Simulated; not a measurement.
Computed with an electronic-structure code, DFT PBE, scalar-relativistic, plane waves, PAW. All cells share a 420 eV cutoff and Γ-centred k meshes spaced at most about 0.3 Å⁻¹ (about 0.25 or finer for metals, 2π included). Spin is collinear in cells that carry moments; the others ran without spin or lost their moments.

Each guess is relaxed in cell and atoms at zero pressure, on a coarse mesh first where it starts far from rest and then on a converged one. The steps can't lower the symmetry of the start, but it can rise. Energies are static (0 K, no zero-point motion).

Two unrelaxed guesses for Yb₂Zr:

A.

```yaml
crystal:
  lattice:
    - [4.28123, 0.00000, 0.00000]
    - [-2.14062, 3.70765, 0.00000]
    - [0.00000, 0.00000, 4.04844]
  atoms:
    - { symbol: Yb, position: [0.33333, 0.66667, 0.50000] }
    - { symbol: Yb, position: [0.66667, 0.33333, 0.50000] }
    - { symbol: Zr, position: [0.00000, 0.00000, 0.00000] }
```

B.

```yaml
crystal:
  lattice:
    - [0.00000, 4.06767, 4.06767]
    - [4.06767, 0.00000, 4.06767]
    - [4.06767, 4.06767, 0.00000]
  atoms:
    - { symbol: Yb, position: [0.12500, 0.12500, 0.12500] }
    - { symbol: Yb, position: [0.62500, 0.12500, 0.12500] }
    - { symbol: Yb, position: [0.12500, 0.12500, 0.62500] }
    - { symbol: Yb, position: [0.12500, 0.62500, 0.12500] }
    - { symbol: Zr, position: [0.50000, 0.50000, 0.50000] }
    - { symbol: Zr, position: [0.75000, 0.75000, 0.75000] }
```

Question: Which guess leads to the lower structure, and by how much?

Answer: A ends lower, by 0.33 eV/atom. A: P6/mmm at 21.4 Å³/atom → P6/mmm at 27.6 Å³/atom; B: Fd-3m at 22.4 Å³/atom → Fd-3m (cubic Laves (C15) type) at 28.9 Å³/atom. Counting all near atoms (those within 1.25 times the shortest distance at each site; a plus sign parts nearer from farther groups), the end of A has Yb 11, Zr 14 and the end of B has Yb 6+6, Zr 16. End of A. Conventional cell: a = 5.443 Å, c = 3.226 Å. Yb has 5 Yb at 3.14–3.23 Å and 6 Zr at 3.53 Å; around Zr lie 2 Zr at 3.23 Å and 12 Yb at 3.53 Å. End of B. Conventional cell: a = 8.851 Å. Yb is surrounded by 6 Yb at 3.13 Å and 6 Zr at 3.67 Å; Zr is surrounded by 12 Yb at 3.67 Å and 4 Zr at 3.83 Å.

Ends held by symmetry can be saddle points. Even the lowest of the cells shown lies +0.25 eV/atom against the elements. The 4f shell of Yb is treated without a Hubbard U. Another magnetic order may lie lower. Some types were kept out of the candidates beforehand, so the set may lack a known form.
